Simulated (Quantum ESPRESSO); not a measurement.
# CoP (Fm-3m) in Quantum ESPRESSO: reference runs, part 2 of 2

Quantum ESPRESSO 7.5.

## (3) Single point, PBE, collinear spin, ferromagnetic start (atoms moved at random, drawn with an rms of 0.05 Å)

Contents of pw.in:

```
&CONTROL
  calculation = 'scf'
  prefix = 'pwscf'
  outdir = './tmp'
  pseudo_dir = './pseudo'
  tprnfor = .true.
  tstress = .true.
  disk_io = 'nowf'
/
&SYSTEM
  ibrav = 0
  nat = 2
  ntyp = 2
  ecutwfc = 55
  ecutrho = 440
  nbnd = 21
  occupations = 'smearing'
  smearing = 'fd'
  degauss = 0.00367493
  nspin = 2
  starting_magnetization(1) = 0.1176
  starting_magnetization(2) = 0
/
&ELECTRONS
  conv_thr = 4d-10
  electron_maxstep = 120
  mixing_beta = 0.3
/
ATOMIC_SPECIES
Co    58.9332 Co_pbe_v1.2.uspp.F.UPF
P     30.9738 P.pbe-n-rrkjus_psl.1.0.0.UPF
CELL_PARAMETERS angstrom
   0.0000000000    2.3107900000    2.3107900000
   2.3107900000    0.0000000000    2.3107900000
   2.3107900000    2.3107900000    0.0000000000
ATOMIC_POSITIONS crystal
Co     0.4859370000    0.5073510000    0.5172100000
P      0.0066920000   -0.0192870000   -0.0007740000
K_POINTS automatic
10 10 10 0 0 0
```

Potentials or basis: SSSP 1.3 efficiency PBE.

The run is started by

```console
OMP_NUM_THREADS=1 pw.x -in pw.in > pw.out
```

pw.out:

```text
This program is part of the open-source Quantum ESPRESSO suite
     for quantum simulation of materials; please cite
[... 6 lines left out ...]
     --------------------
     sticks:   dense  smooth     PW     G-vecs:    dense   smooth      PW
     Sum        1159     583    187                25893     9257    1639

     Using Slab Decomposition

     bravais-lattice index     =            0
     lattice parameter (alat)  =       6.1755  a.u.
     unit-cell volume          =     166.5360 (a.u.)^3
     number of atoms/cell      =            2
     number of atomic types    =            2
     number of electrons       =        22.00
     number of Kohn-Sham states=           21
     kinetic-energy cutoff     =      55.0000  Ry
     charge density cutoff     =     440.0000  Ry
     scf convergence threshold =      4.0E-10
     mixing beta               =       0.3000
     number of iterations used =            8  plain     mixing
     Exchange-correlation= PBE
                           (   1   4   3   4   0   0   0)

     celldm(1)=   6.175532  celldm(2)=   0.000000  celldm(3)=   0.000000
     celldm(4)=   0.000000  celldm(5)=   0.000000  celldm(6)=   0.000000

     crystal axes: (cart. coord. in units of alat)
               a(1) = (   0.000000   0.707107   0.707107 )
               a(2) = (   0.707107   0.000000   0.707107 )
               a(3) = (   0.707107   0.707107   0.000000 )

     reciprocal axes: (cart. coord. in units 2 pi/alat)
               b(1) = ( -0.707107  0.707107  0.707107 )
               b(2) = (  0.707107 -0.707107  0.707107 )
               b(3) = (  0.707107  0.707107 -0.707107 )

     PseudoPot. # 1 for Co read from file:
     Co_pbe_v1.2.uspp.F.UPF
     Pseudo is Ultrasoft + core correction, Zval = 17.0
     Generated by new atomic code, or converted to UPF format
     Using radial grid of  863 points,  6 beta functions with:
                l(1) =   0
                l(2) =   0
                l(3) =   1
                l(4) =   1
                l(5) =   2
                l(6) =   2
     Q(r) pseudized with  8 coefficients,  rinner =    1.200   1.200   1.200
                                                       1.200   1.200

     PseudoPot. # 2 for P  read from file:
     P.pbe-n-rrkjus_psl.1.0.0.UPF
     Pseudo is Ultrasoft + core correction, Zval =  5.0
     Generated using "atomic" code by A. Dal Corso  v.5.1
     Using radial grid of 1147 points,  6 beta functions with:
                l(1) =   0
                l(2) =   0
                l(3) =   1
                l(4) =   1
                l(5) =   2
                l(6) =   2
     Q(r) pseudized with 0 coefficients

     atomic species   valence    mass     pseudopotential
     Co               17.00    58.93320     Co( 1.00)
     P                 5.00    30.97380     P ( 1.00)

     Starting magnetic structure
     atomic species   magnetization
     Co              0.118
     P               0.000

     No symmetry found

   Cartesian axes

     site n.     atom                  positions (alat units)
         1        Co     tau(   1) = (   0.7244740   0.7093320   0.7023607  )
         2        P      tau(   2) = (  -0.0141853   0.0041847  -0.0089060  )

     number of k points=   504  Fermi-Dirac smearing, width (Ry)=  0.0037

     Number of k-points >= 100: set verbosity='high' to print them.

     Dense  grid:    25893 G-vectors     FFT dimensions: (  45,  45,  45)

     Smooth grid:     9257 G-vectors     FFT dimensions: (  30,  30,  30)

     Check: negative core charge=   -0.000018
     Generating pointlists ...
     new r_m :   0.2787 (alat units)  1.7210 (a.u.) for type    1
     new r_m :   0.2787 (alat units)  1.7210 (a.u.) for type    2

     Initial potential from superposition of free atoms

     starting charge      20.9998, renormalised to      22.0000
     Starting wfcs are   17 randomized atomic wfcs +    4 random wfcs

     Self-consistent Calculation

     iteration #  1     ecut=    55.00 Ry     beta= 0.30
     Davidson diagonalization with overlap
     ethr =  1.00E-02,  avg # of iterations =  5.9

     total energy              =    -307.52506565 Ry
     estimated scf accuracy    <      14.33168687 Ry

     total magnetization       =     1.33 Bohr mag/cell
     absolute magnetization    =     1.37 Bohr mag/cell

     iteration #  2     ecut=    55.00 Ry     beta= 0.30
     Davidson diagonalization with overlap
     ethr =  1.00E-02,  avg # of iterations =  3.0

     total energy              =    -311.81005117 Ry
     estimated scf accuracy    <      12.04463356 Ry

     total magnetization       =     0.07 Bohr mag/cell
     absolute magnetization    =     0.11 Bohr mag/cell

     iteration #  3     ecut=    55.00 Ry     beta= 0.30
     Davidson diagonalization with overlap
     ethr =  1.00E-02,  avg # of iterations =  2.0

     total energy              =    -312.49281968 Ry
     estimated scf accuracy    <       0.73518924 Ry

     total magnetization       =     0.58 Bohr mag/cell
     absolute magnetization    =     0.62 Bohr mag/cell

     iteration #  4     ecut=    55.00 Ry     beta= 0.30
     Davidson diagonalization with overlap
     ethr =  3.34E-03,  avg # of iterations =  1.0

     total energy              =    -312.54282164 Ry
     estimated scf accuracy    <       0.05535528 Ry

     total magnetization       =     0.75 Bohr mag/cell
     absolute magnetization    =     0.82 Bohr mag/cell

     iteration #  5     ecut=    55.00 Ry     beta= 0.30
     Davidson diagonalization with overlap
     ethr =  2.52E-04,  avg # of iterations =  2.1

     total energy              =    -312.50924372 Ry
     estimated scf accuracy    <       0.20876846 Ry

     total magnetization       =     0.54 Bohr mag/cell
     absolute magnetization    =     0.61 Bohr mag/cell

     iteration #  6     ecut=    55.00 Ry     beta= 0.30
     Davidson diagonalization with overlap
     ethr =  2.52E-04,  avg # of iterations =  1.9

     total energy              =    -312.53500631 Ry
     estimated scf accuracy    <       0.01147762 Ry

     total magnetization       =     0.60 Bohr mag/cell
     absolute magnetization    =     0.66 Bohr mag/cell

     iteration #  7     ecut=    55.00 Ry     beta= 0.30
     Davidson diagonalization with overlap
     ethr =  5.22E-05,  avg # of iterations =  1.4

     total energy              =    -312.53976987 Ry
     estimated scf accuracy    <       0.00335985 Ry

     total magnetization       =     0.38 Bohr mag/cell
     absolute magnetization    =     0.43 Bohr mag/cell
[... 58 lines left out ...]
     total magnetization       =    -0.02 Bohr mag/cell
     absolute magnetization    =     0.02 Bohr mag/cell

     iteration # 14     ecut=    55.00 Ry     beta= 0.30
     Davidson diagonalization with overlap
     ethr =  8.33E-08,  avg # of iterations =  2.0

     total energy              =    -312.54012658 Ry
     estimated scf accuracy    <       0.00000060 Ry

     total magnetization       =     0.01 Bohr mag/cell
     absolute magnetization    =     0.01 Bohr mag/cell

     iteration # 15     ecut=    55.00 Ry     beta= 0.30
     Davidson diagonalization with overlap
     ethr =  2.72E-09,  avg # of iterations =  2.0

     total energy              =    -312.54013061 Ry
     estimated scf accuracy    <       0.00000034 Ry

     total magnetization       =    -0.00 Bohr mag/cell
     absolute magnetization    =     0.00 Bohr mag/cell

     iteration # 16     ecut=    55.00 Ry     beta= 0.30
     Davidson diagonalization with overlap
     ethr =  1.56E-09,  avg # of iterations =  1.5

     total energy              =    -312.54013084 Ry
     estimated scf accuracy    <          6.7E-09 Ry

     total magnetization       =    -0.00 Bohr mag/cell
     absolute magnetization    =     0.00 Bohr mag/cell

     iteration # 17     ecut=    55.00 Ry     beta= 0.30
     Davidson diagonalization with overlap
     ethr =  3.06E-11,  avg # of iterations =  2.0

     total energy              =    -312.54013085 Ry
     estimated scf accuracy    <          3.1E-09 Ry

     total magnetization       =    -0.00 Bohr mag/cell
     absolute magnetization    =     0.00 Bohr mag/cell

     iteration # 18     ecut=    55.00 Ry     beta= 0.30
     Davidson diagonalization with overlap
     ethr =  1.42E-11,  avg # of iterations =  1.5

     Magnetic moment per site  (integrated on atomic sphere of radius R)
     atom   1 (R=0.279)  charge= 15.0563  magn= -0.0001
     atom   2 (R=0.279)  charge=  2.4551  magn= -0.0000

     End of self-consistent calculation

     Number of k-points >= 100: set verbosity='high' to print the bands.

     the Fermi energy is    14.4569 ev

!    total energy              =    -312.54013085 Ry
     estimated scf accuracy    <          3.4E-10 Ry
     smearing contrib. (-TS)   =      -0.00110031 Ry
     internal energy E=F+TS    =    -312.53903054 Ry

     The total energy is F=E-TS. E is the sum of the following terms:
     one-electron contribution =    -203.56819713 Ry
     hartree contribution      =     114.16856468 Ry
     xc contribution           =     -37.16936728 Ry
     ewald contribution        =    -185.97003081 Ry

     total magnetization       =    -0.00 Bohr mag/cell
     absolute magnetization    =     0.00 Bohr mag/cell

     convergence has been achieved in  18 iterations

     Forces acting on atoms (cartesian axes, Ry/au):

     atom    1 type  1   force =    -0.00211176   -0.00000767    0.00001125
     atom    2 type  2   force =     0.00211176    0.00000767   -0.00001125

     Total force =     0.002987     Total SCF correction =     0.000028

     Computing stress (Cartesian axis) and pressure

          total   stress  (Ry/bohr**3)                   (kbar)     P=       10.47
   0.00024684  -0.00000144   0.00000305           36.31       -0.21        0.45
  -0.00000144  -0.00001838  -0.00000019           -0.21       -2.70       -0.03
   0.00000305  -0.00000019  -0.00001490            0.45       -0.03       -2.19

=------------------------------------------------------------------------------=
   JOB DONE.
=------------------------------------------------------------------------------=
```

Wall time 11 min (1 thread of Arm Neoverse V1, shared host); peak memory 0.49 GiB.

What came out:

```
Free energy                                           : -4252.3251 eV
Pressure                                              : 1.0 GPa
Largest force                                         : 0.054 eV/Å
Band gap on the k mesh                                : none (metal or under the smearing width)
Net moment                                            : 0.00 μB per cell
Absolute moment                                       : 0.00 μB per cell
Valence electrons inside the program's atomic spheres : Co 15.06; P 2.46
```

Forces in eV/Å, atoms in the order of the input:
```
Co  -0.054  0.000  0.000
P    0.054  0.000  0.000
```

Stress tensor (GPa, compression positive):
```
 3.63 -0.02  0.04
-0.02 -0.27  0.00
 0.04  0.00 -0.22
```

Levels at points of the mesh, in eV from the Fermi level:
Spin up:
```
             k point  band 8  band 9  band 10  band 11  band 12  band 13  band 14  band 15
  (0.00, 0.00, 0.00)   -2.07   -2.03    -1.95     1.59     1.59     1.65     9.65    10.36
 (0.00, 0.00, -0.50)   -3.76   -1.01    -1.01    -0.45     4.27     4.47     5.62     6.64
(0.00, -0.50, -0.50)   -1.81   -1.80    -1.48    -0.77    -0.77    -0.01     3.48     6.96
  (0.50, 0.50, 0.50)   -3.76   -1.01    -1.01    -0.44     4.32     4.49     5.59     6.64
 (-0.50, 0.00, 0.00)   -3.76   -1.01    -1.01    -0.44     4.29     4.48     5.60     6.64
 (0.00, -0.50, 0.00)   -3.76   -1.01    -1.01    -0.44     4.35     4.50     5.56     6.63
(-0.50, 0.00, -0.50)   -2.04   -1.67    -1.27    -0.77    -0.75     0.07     3.41     6.94
(-0.50, -0.50, 0.00)   -2.04   -1.67    -1.27    -0.77    -0.75     0.07     3.41     6.94
```
Spin down:
```tsv
k point	band 8	band 9	band 10	band 11	band 12	band 13	band 14	band 15
(0.00, 0.00, 0.00)	-2.07	-2.03	-1.95	1.59	1.59	1.65	9.65	10.36
(0.00, 0.00, -0.50)	-3.76	-1.01	-1.01	-0.45	4.27	4.47	5.62	6.64
(0.00, -0.50, -0.50)	-1.81	-1.80	-1.48	-0.77	-0.77	-0.01	3.48	6.96
(0.50, 0.50, 0.50)	-3.76	-1.01	-1.01	-0.44	4.32	4.49	5.59	6.64
(-0.50, 0.00, 0.00)	-3.76	-1.01	-1.01	-0.44	4.29	4.48	5.60	6.64
(0.00, -0.50, 0.00)	-3.76	-1.01	-1.01	-0.44	4.35	4.50	5.56	6.63
(-0.50, 0.00, -0.50)	-2.04	-1.67	-1.27	-0.77	-0.75	0.07	3.41	6.94
(-0.50, -0.50, 0.00)	-2.04	-1.67	-1.27	-0.77	-0.75	0.07	3.41	6.94
```

Caveat: the starting moments collapsed, and a magnetic state may lie lower.
